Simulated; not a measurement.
Input, command and steps of a relaxation.

```yaml
crystal:
  lattice:
    - [3.9545065256, 0.0, 0.0]
    - [0.0, 3.9545065256, 0.0]
    - [0.0, 0.0, 2.6050561555]
  atoms:
    - { symbol: Zn, position: [0.0, 0.5, 0.5] }
    - { symbol: Zn, position: [0.5, 0.0, 0.5] }
    - { symbol: Os, position: [0.0, 0.0, 0.0] }
basis:
  ecutwfc: 420
kpoints:
  mp_grid: { grid: [4, 4, 6] }
hamiltonian:
  xc: pbe
scf:
  occupations: { method: gaussian, width: 0.1 }
  lower_state_search: "off"
output:
  forces: true
  stress: true
  eigenvalues: true
relax:
  adjacent_minimum: "off"
  f_tol: 0.04
  max_steps: 70
  cell: { stress_tol: 0.4 }
```

```bash
dft run input.yaml --threads 1 --pin off --max-ram 2560MiB --backend cpu --events-out ev --progress --plain --runs-dir out
```

Level of theory: DFT PBE, scalar-relativistic, plane waves, PAW.

Of 8 frames 8 are shown, positions in Å and forces in eV/Å; the SCF threshold varies from step to step. Steps run on the plane waves of an earlier cell, with a Pulay correction in the pressure. The basis is chosen afresh for the last frame, the zero of the energies, and at times for earlier ones too; energy and pressure step there, also at an unchanged geometry. Here that happened at step 6 (-13 meV/atom, 1.2 GPa); the frames before carry an error of that size.

```xyz
3
Lattice="3.9545 0.0000 0.0000 0.0000 3.9545 0.0000 0.0000 0.0000 2.6051" Properties=species:S:1:pos:R:3:forces:R:3 pbc="T T T" step=1 free_energy_over_end_meV_per_atom=639.75 pressure_GPa=58.18
Zn    0.0000    1.9773    1.3025    0.0000    0.0000    0.0000
Zn    1.9773    0.0000    1.3025    0.0000    0.0000    0.0000
Os    0.0000    0.0000    0.0000    0.0000    0.0000    0.0000
3
Lattice="4.1502 0.0000 0.0000 0.0000 4.1502 0.0000 0.0000 0.0000 2.7037" Properties=species:S:1:pos:R:3:forces:R:3 pbc="T T T" step=2 free_energy_over_end_meV_per_atom=186.86 pressure_GPa=19.81
Zn    0.0000    2.0751    1.3519    0.0000    0.0000    0.0000
Zn    2.0751    0.0000    1.3519    0.0000    0.0000    0.0000
Os    0.0000    0.0000    0.0000    0.0000    0.0000    0.0000
3
Lattice="4.3436 0.0000 0.0000 0.0000 4.3436 0.0000 0.0000 0.0000 2.6730" Properties=species:S:1:pos:R:3:forces:R:3 pbc="T T T" step=3 free_energy_over_end_meV_per_atom=42.98 pressure_GPa=5.76
Zn    0.0000    2.1718    1.3365    0.0000    0.0000    0.0000
Zn    2.1718    0.0000    1.3365    0.0000    0.0000    0.0000
Os    0.0000    0.0000    0.0000    0.0000    0.0000    0.0000
3
Lattice="4.4869 0.0000 0.0000 0.0000 4.4869 0.0000 0.0000 0.0000 2.6127" Properties=species:S:1:pos:R:3:forces:R:3 pbc="T T T" step=4 free_energy_over_end_meV_per_atom=15.13 pressure_GPa=0.61
Zn    0.0000    2.2435    1.3063    0.0000    0.0000    0.0000
Zn    2.2435    0.0000    1.3063    0.0000    0.0000    0.0000
Os    0.0000    0.0000    0.0000    0.0000    0.0000    0.0000
3
Lattice="4.4790 0.0000 0.0000 0.0000 4.4790 0.0000 0.0000 0.0000 2.6249" Properties=species:S:1:pos:R:3:forces:R:3 pbc="T T T" step=5 free_energy_over_end_meV_per_atom=14.68 pressure_GPa=0.23
Zn    0.0000    2.2395    1.3125    0.0000    0.0000    0.0000
Zn    2.2395    0.0000    1.3125    0.0000    0.0000    0.0000
Os    0.0000    0.0000    0.0000    0.0000    0.0000    0.0000
3
Lattice="4.4790 0.0000 0.0000 0.0000 4.4790 0.0000 0.0000 0.0000 2.6249" Properties=species:S:1:pos:R:3:forces:R:3 pbc="T T T" step=6 free_energy_over_end_meV_per_atom=1.51 pressure_GPa=1.41
Zn    0.0000    2.2395    1.3125    0.0000    0.0000    0.0000
Zn    2.2395    0.0000    1.3125    0.0000    0.0000    0.0000
Os    0.0000    0.0000    0.0000    0.0000    0.0000    0.0000
3
Lattice="4.5095 0.0000 0.0000 0.0000 4.5095 0.0000 0.0000 0.0000 2.6213" Properties=species:S:1:pos:R:3:forces:R:3 pbc="T T T" step=7 free_energy_over_end_meV_per_atom=0.12 pressure_GPa=0.09
Zn    0.0000    2.2548    1.3107    0.0000    0.0000    0.0000
Zn    2.2548    0.0000    1.3107    0.0000    0.0000    0.0000
Os    0.0000    0.0000    0.0000    0.0000    0.0000    0.0000
3
Lattice="4.5095 0.0000 0.0000 0.0000 4.5095 0.0000 0.0000 0.0000 2.6213" Properties=species:S:1:pos:R:3:forces:R:3 pbc="T T T" step=8 free_energy_over_end_meV_per_atom=0.00 pressure_GPa=0.08
Zn    0.0000    2.2548    1.3107    0.0000    0.0000    0.0000
Zn    2.2548    0.0000    1.3107    0.0000    0.0000    0.0000
Os    0.0000    0.0000    0.0000    0.0000    0.0000    0.0000
```

The start puts this composition into another compound's structure type, which needn't suit it. The cell swells from 13.6 to 17.8 Å³ an atom, so the end can be far from any stable crystal. At the end the space group is P4/mmm (tolerance 0.05 Å).

It took 17 s on 1 thread of Arm Neoverse V1 (shared host), peak memory 0.34 GiB.

The k mesh is coarse. Spin–orbit coupling is left out, which can shift energies with elements as heavy as these.